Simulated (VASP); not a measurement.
# Tl: generalised stacking fault

Tl, P6_3/mmc (no. 194), 8 atoms in the cell. PBE, constrained relaxations along a path; PAW potentials Tl_d (PBE set).

Path: generalised stacking fault, a/3<10-10> on (0001); Layers in the cell: 8.

## Input

INCAR:
```
SYSTEM = Tl
  PREC = Normal
  ENCUT = 300
  EDIFF = 1E-6
  ISMEAR = 1
  SIGMA = 0.2
  LREAL = .FALSE.
  LASPH = .TRUE.
  NELM = 100
  ALGO = Normal
  LWAVE = .FALSE.
  LCHARG = .FALSE.
  IBRION = 2
  NSW = 100
  ISIF = 2
  EDIFFG = -0.02
  POTIM = 0.5
  ISYM = 2
  KPAR = 8
```

KPOINTS:
```
k-points
0
Gamma
  14 14 2
```

POSCAR.step1:
```
Tl
1.0
    3.4560000000      0.0000000000      0.0000000000
    1.7280000000      2.9929837955      0.0000000000
    0.0000000000      0.0000000000     22.1000000000
Tl
8
Selective dynamics
Direct
   -0.3333333333      0.6666666667      0.0000000000  F F T
    0.0000000000      0.0000000000      0.1250000000  F F T
   -0.3333333333      0.6666666667      0.2500000000  F F T
    0.0000000000      0.0000000000      0.3750000000  F F T
   -0.3333333333      0.6666666667      0.5000000000  F F T
    0.0000000000      0.0000000000      0.6250000000  F F T
   -0.3333333333      0.6666666667      0.7500000000  F F T
    0.0000000000      0.0000000000      0.8750000000  F F T
```

POSCAR.step2:
```
Tl
1.0
    3.4560000000      0.0000000000      0.0000000000
    1.7280000000      2.9929837955      0.0000000000
   -0.3456000000     -0.1995322530     22.1000000000
Tl
8
Selective dynamics
Direct
   -0.3333333333      0.6666666667      0.0000000000  F F T
    0.0083333333      0.0083333333      0.1250000000  F F T
   -0.3166666667      0.6833333333      0.2500000000  F F T
    0.0250000000      0.0250000000      0.3750000000  F F T
   -0.3000000000      0.7000000000      0.5000000000  F F T
    0.0416666667      0.0416666667      0.6250000000  F F T
   -0.2833333333      0.7166666667      0.7500000000  F F T
    0.0583333333      0.0583333333      0.8750000000  F F T
```

POSCAR.step3:
```
Tl
1.0
    3.4560000000      0.0000000000      0.0000000000
    1.7280000000      2.9929837955      0.0000000000
   -0.6912000000     -0.3990645061     22.1000000000
Tl
8
Selective dynamics
Direct
   -0.3333333333      0.6666666667      0.0000000000  F F T
    0.0166666667      0.0166666667      0.1250000000  F F T
   -0.3000000000      0.7000000000      0.2500000000  F F T
    0.0500000000      0.0500000000      0.3750000000  F F T
   -0.2666666667      0.7333333333      0.5000000000  F F T
    0.0833333333      0.0833333333      0.6250000000  F F T
   -0.2333333333      0.7666666667      0.7500000000  F F T
    0.1166666667      0.1166666667      0.8750000000  F F T
```

POSCAR.step4:
```
Tl
1.0
    3.4560000000      0.0000000000      0.0000000000
    1.7280000000      2.9929837955      0.0000000000
   -0.8640000000     -0.4988306326     22.1000000000
Tl
8
Selective dynamics
Direct
   -0.3333333333      0.6666666667      0.0000000000  F F T
    0.0208333333      0.0208333333      0.1250000000  F F T
   -0.2916666667      0.7083333333      0.2500000000  F F T
    0.0625000000      0.0625000000      0.3750000000  F F T
   -0.2500000000      0.7500000000      0.5000000000  F F T
    0.1041666667      0.1041666667      0.6250000000  F F T
   -0.2083333333      0.7916666667      0.7500000000  F F T
    0.1458333333      0.1458333333      0.8750000000  F F T
```

POSCAR.step5:
```
Tl
1.0
    3.4560000000      0.0000000000      0.0000000000
    1.7280000000      2.9929837955      0.0000000000
   -1.0368000000     -0.5985967591     22.1000000000
Tl
8
Selective dynamics
Direct
   -0.3333333333      0.6666666667      0.0000000000  F F T
    0.0250000000      0.0250000000      0.1250000000  F F T
   -0.2833333333      0.7166666667      0.2500000000  F F T
    0.0750000000      0.0750000000      0.3750000000  F F T
   -0.2333333333      0.7666666667      0.5000000000  F F T
    0.1250000000      0.1250000000      0.6250000000  F F T
   -0.1833333333      0.8166666667      0.7500000000  F F T
    0.1750000000      0.1750000000      0.8750000000  F F T
```

POSCAR.step6:
```
Tl
1.0
    3.4560000000      0.0000000000      0.0000000000
    1.7280000000      2.9929837955      0.0000000000
   -1.3824000000     -0.7981290121     22.1000000000
Tl
8
Selective dynamics
Direct
   -0.3333333333      0.6666666667      0.0000000000  F F T
    0.0333333333      0.0333333333      0.1250000000  F F T
   -0.2666666667      0.7333333333      0.2500000000  F F T
    0.1000000000      0.1000000000      0.3750000000  F F T
   -0.2000000000      0.8000000000      0.5000000000  F F T
    0.1666666667      0.1666666667      0.6250000000  F F T
   -0.1333333333      0.8666666667      0.7500000000  F F T
    0.2333333333      0.2333333333      0.8750000000  F F T
```

POSCAR.step7:
```
Tl
1.0
    3.4560000000      0.0000000000      0.0000000000
    1.7280000000      2.9929837955      0.0000000000
   -1.7280000000     -0.9976612652     22.1000000000
Tl
8
Selective dynamics
Direct
   -0.3333333333      0.6666666667      0.0000000000  F F T
    0.0416666667      0.0416666667      0.1250000000  F F T
   -0.2500000000      0.7500000000      0.2500000000  F F T
    0.1250000000      0.1250000000      0.3750000000  F F T
   -0.1666666667      0.8333333333      0.5000000000  F F T
    0.2083333333      0.2083333333      0.6250000000  F F T
   -0.0833333333      0.9166666667      0.7500000000  F F T
    0.2916666667      0.2916666667      0.8750000000  F F T
```

Commands (each step's output is kept before the next begins):
```
cat potpaw_PBE.64/Tl_d/POTCAR > POTCAR
# POSCAR: c tilted by 0 of a/3<10-10> on (0001)
cp POSCAR.step1 POSCAR
mpirun -np 8 vasp_std > vasp.out
# POSCAR: c tilted by 0.2 of a/3<10-10> on (0001)
cp POSCAR.step2 POSCAR
mpirun -np 8 vasp_std > vasp.out
# POSCAR: c tilted by 0.4 of a/3<10-10> on (0001)
cp POSCAR.step3 POSCAR
mpirun -np 8 vasp_std > vasp.out
# POSCAR: c tilted by 0.5 of a/3<10-10> on (0001)
cp POSCAR.step4 POSCAR
mpirun -np 8 vasp_std > vasp.out
# POSCAR: c tilted by 0.6 of a/3<10-10> on (0001)
cp POSCAR.step5 POSCAR
mpirun -np 8 vasp_std > vasp.out
# POSCAR: c tilted by 0.8 of a/3<10-10> on (0001)
cp POSCAR.step6 POSCAR
mpirun -np 8 vasp_std > vasp.out
# POSCAR: c tilted by 1 of a/3<10-10> on (0001)
cp POSCAR.step7 POSCAR
mpirun -np 8 vasp_std > vasp.out
```

## Result

- Unstable fault energy (mJ/m²): 39
- Energy at the end of the slip (mJ/m²): 28
- Ionic steps, all stages: 33
- Electronic steps, all stages: 230

Energy along the slip:

| Share of the slip | Fault energy (mJ/m²) |
|---|---|
| 0 | 0 |
| 0.2 | 11 |
| 0.4 | 27 |
| 0.5 | 34 |
| 0.6 | 38 |
| 0.8 | 36 |
| 1 | 28 |

Limits: the faults repeat once a cell, and the in-plane lattice is that of the given cell.

VASP 6.6.1 took 1259 s on 8 cores (Intel Xeon Platinum 8488C (Sapphire Rapids)), a shared host.
